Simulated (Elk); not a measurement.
## A metal with nuclear charge 79.46 (Au–Hg)

In a virtual crystal each site holds one averaged atom with a fractional nuclear charge, a model of a random alloy or of doping without local disorder.

Elk 11.2.3 (with local patches), all-electron APW+lo, PBEsol, scalar-relativistic bands, R·Kmax = 7.5, lmax = 8, energies extrapolated to zero smearing, Fermi–Dirac smearing of 0.082 eV, spheres of 2.60 bohr, meshes bcc 16×16×16, fcc 15×15×15, hcp 14×14×8; all structures at 20.49 Å³/atom, hcp at c/a = 1.62. For eight real non-magnetic metals such differences agreed with a second LAPW code within 2 meV/atom on the same meshes, but the meshes themselves leave up to 10 meV/atom. N(EF) comes from the interpolated density of states. The volume was set, not relaxed.

| structure | E − E(bcc, no spin) (meV/atom) | N(EF), interpolated DOS (states/eV/atom) |
| --- | --- | --- |
| bcc | 0.0 | 0.33 |
| fcc | -18.3 | ? |
| hcp | -24.8 | 0.33 |

(1) What belongs in the row "fcc", column "N(EF), interpolated DOS (states/eV/atom)"?

## Answers

(1) 0.34.

Timing: 3 timed runs behind this needed 28 to 62 s of wall time each, on one thread of Arm Neoverse N1. Launch command: `OMP_NUM_THREADS=1 elk`. The hosts were shared with other jobs.
